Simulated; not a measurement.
Computed with DFT PBE, scalar-relativistic, plane waves, PAW. Plane waves to 420 eV, an 8×8×1 mesh through Γ for the 3-atom cell and 0.02 eV Gaussian smearing; no spin polarisation.

Formation energies are uncorrected and count from the elements' standard states at the same level.

Question: Suggest a trial structure for a two-dimensional semiconductor that holds Si and 1 more element, with a gap near 1.7 eV, a formation energy near −0.58 eV/atom and about 3.8 Å² per atom, in a cell of 3 atoms.

Answer: SiS2, layer group p-4m2 (No. 59). Only a and b repeat, and vacuum parts the sheet from its images along c. Si at height 1.35 Å has 4 S at 2.17 Å; S at height 2.71 Å has 2 Si at 2.17 Å.

```
Si S
1.0
     3.38404    0.00000    0.00000
     0.00000    3.38404    0.00000
     0.00000    0.00000   28.80452
Si S
1 2
Direct
  0.00000 0.00000 0.29509
  0.00000 0.50000 0.34209
  0.50000 0.00000 0.24810
```

* Area per atom: 3.82 Å²
* Thickness between the outermost nuclei: 2.71 Å
* Energy over the elements: −0.583 eV/atom
* Gap on the 8×8×1 mesh of the 3-atom cell: 1.69 eV

The cell was found from a structure generator's guess, not taken from experiment. The answer needn't be unique; the calculation gave this one.

Kohn–Sham gaps at this level usually fall short of measured ones. The reference form of S is held partly by dispersion forces, which this level lacks. A later test with randomly moved atoms came back to the same energy, though modes that don't fit the test's cell weren't probed.

Wall times with 3 atoms in the input, where recorded: PBE single point, 5.2 s; PBE cell relaxation (2 runs), 27 to 41 s each. They ran on one thread of Arm Neoverse V1. Launch command: `dft run input.yaml --threads 1 --pin off --max-ram 2048MiB --backend cpu --events-out ev --progress --plain --runs-dir out`. This isn't a like-for-like benchmark. The hosts were shared, so the times are rough. The program was a development build.
